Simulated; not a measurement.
## Calculated gradients around a point defect for CdS with Ba replacing Cd

Defect: Ba replacing Cd, neutral cell, 48 atoms; a supercell of CdS (wurtzite type, P6_3mc) built from a COD entry, with the ions relaxed around the defect (PBE).

```
Ba Cd S
1.0
     8.30000    0.00000    0.00000
    -6.22500   10.78202    0.00000
     0.00000    0.00000   13.47400
Ba Cd S
1 23 24
Direct
  0.09233 0.25964 0.02076
  0.17091 0.21961 0.49566
  0.18038 0.57262 0.99462
  0.16733 0.55537 0.49891
  0.17130 0.90796 0.99896
  0.17147 0.88601 0.50188
  0.61595 0.21002 0.99342
  0.66995 0.22411 0.50371
  0.68583 0.55941 0.99790
  0.68259 0.55649 0.49862
  0.65536 0.88003 0.99749
  0.66407 0.87895 0.49749
  0.35629 0.10338 0.25519
  0.32453 0.11374 0.75401
  0.35154 0.44358 0.26056
  0.34088 0.45032 0.73800
  0.33761 0.76803 0.24480
  0.33566 0.78049 0.74938
  0.83580 0.09991 0.26167
  0.82281 0.10716 0.73718
  0.84123 0.43737 0.24428
  0.83753 0.44389 0.75357
  0.84490 0.77463 0.24638
  0.83674 0.77703 0.75107
  0.17986 0.21468 0.22139
  0.16076 0.22482 0.68576
  0.17663 0.54409 0.18320
  0.16536 0.55901 0.68614
  0.17859 0.88548 0.18641
  0.16977 0.89264 0.68932
  0.68347 0.21479 0.18141
  0.65716 0.22431 0.68997
  0.67626 0.55092 0.18663
  0.67883 0.55711 0.68599
  0.67388 0.88392 0.18645
  0.66480 0.88197 0.68456
  0.34014 0.10755 0.44244
  0.28994 0.12555 0.94026
  0.34345 0.44726 0.44672
  0.37239 0.48580 0.92251
  0.33383 0.77474 0.43325
  0.32271 0.78797 0.93672
  0.82948 0.10612 0.44741
  0.74965 0.08521 0.91949
  0.83847 0.44080 0.43254
  0.84014 0.43664 0.94241
  0.84173 0.77678 0.43463
  0.83974 0.78209 0.93890
```

Sites (sets of like atoms) are named by element and the number of their first atom in this list.

The defect sits at fractional position (0.0923, 0.2596, 0.0208).

All values are calculated (DFT, r2SCAN, plane waves and PAW, scalar-relativistic, 500 eV cutoff, Γ-centred 3×2×2 k-points, Fermi–Dirac smearing 0.01 eV), not measured.

V_zz is the principal component of the electric field gradient with the largest magnitude, η = (V_xx − V_yy)/V_zz and C_Q = eQV_zz/h.

Moments used: Q(137Ba) = 236.0 mb; Q(33S) = -69.40 mb. A dash for C_Q marks nuclei without such a moment.

The last gradient column comes from a run on the pure host: its own cell of 4 atoms at the same lattice, r2SCAN, 9×9×5 k-points, ions relaxed with PBE. Small differences can come from the two k-meshes.

Problem. List the sites by distance from the defect with their parameters.

Solution. The run is not spin-polarised.

```tsv
site	atoms alike	distance (Å)	V_zz (10²¹ V/m²)	η	C_Q (MHz)	V_zz (η) in the pure host
Ba	1	0.00	10.75	0.34	61.4	Cd 0.34 (0.00)
S44	1	2.91	-10.14	0.10	17.0	-0.051 (0.00)
S40	1	2.92	-9.79	0.11	16.4	-0.051 (0.00)
S25	1	2.92	-9.68	0.16	16.2	-0.051 (0.00)
S38	1	3.06	-3.92	0.17	6.58	-0.051 (0.00)
Cd3	1	3.60	-5.45	0.82	–	0.34 (0.00)
S41	1	7.95	0.81	0.75	-1.36	-0.051 (0.00)
Cd6	1	8.19	1.48	0.89	–	0.34 (0.00)
```

The nearest sites are listed, then the nearest (where missing) and the farthest of each element: 8 of 48 sites, with |V_zz| up to 7.04 on the others.

Against the pure host, among the host's own atoms, the gradient tensor moves most on S44 at 2.91 Å, by 10.16 along its most changed direction (V_zz from -0.051 to -10.14, now along another axis); on Cd6, the farthest listed (8.19 Å), it moves by 1.62. On S44, S40, S38, Cd3 and Cd6 the largest value lies along another axis than in the host, so the two V_zz can't be compared directly.

The impurity has 4 S at 2.91–3.06 Å. It stands 1.0 Å off the host's site.

The defect repeats with the cell of 48 atoms, so it feels its images. S41 and Cd6 lie about as near to a second image as to the first, so V_zz and η there (zeros too) aren't those beside a lone defect. The shape of the repeated cell lowers the symmetry of the defect's site from 3m to 1, so η and the spread among like neighbours partly reflect the cell. Without spin–orbit coupling (the program notes it for Ba and Cd) the gradients can shift by some per cent, and by up to a factor of two, as the program warns. Where η is near 1 the sign of V_zz means little.

Run times: of two timed runs behind this (inputs of 4 to 48 atoms), the shorter took 62 s of wall time and the longer 5.2 min, on 1 to 4 threads of Arm Neoverse N1 or Arm Neoverse V2. Launch command of the longer: `dft run input.yaml --threads 4 --pin off --max-ram 10240MiB --backend cpu --events-out ev --progress --plain --runs-dir out`. The machines were shared, so the times are rough. The program was a development build.
